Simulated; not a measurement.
## BiPd: computed properties

Method: DFT PBE, scalar-relativistic, plane waves, PAW.

Settings: cutoff 420 eV, Γ-centred mesh 16×16×16 on the computed 2-atom cell, Gaussian smearing of 0.10 eV; no spin polarisation.

The structure is relaxed at this level of theory with its symmetry kept, and needn't be the ground state of this composition.

```
Bi Pd
1.0
     0.00000    2.86733    2.86733
     2.86733    0.00000    2.86733
     2.86733    2.86733    0.00000
Bi Pd
1 1
Cartesian
  0.0000 0.0000 0.0000
  2.8673 2.8673 2.8673
```

Problem. Formation energy from the elements' standard states (uncorrected)?

Solution. -0.128 eV/atom.

Problem. Kohn–Sham band gap?

Solution. none (metal).

Problem. Density of states at the Fermi level?

Solution. 1.1 states/eV per cell.

Problem. Orbital (Löwdin) character within 0.5 eV of the Fermi level?

Solution. Bi 6p 64 %, Pd 4d 26 %, unprojected 7 %.

Problem. Bader charge by site (e)?

Solution. Bi (1 in the cell) 0.47, Pd (1 in the cell) -0.47.

Spin-orbit coupling is left out, which matters for the bands of heavy elements.

The cell was found from a structure generator's guess, not taken from experiment. Löwdin shares on free-atom orbitals overweight diffuse shells.

Wall times with 2 atoms in the input, where recorded: PBE single point, 23 s; PBE cell relaxation, 25 s. They ran on one thread of Arm Neoverse V2. Launch command: `dft run input.yaml --threads 1 --pin off --max-ram 2048MiB --backend cpu --events-out ev --progress --plain --runs-dir out`. Each time covers all that its run computed. The hosts were shared, and the program was a development build.
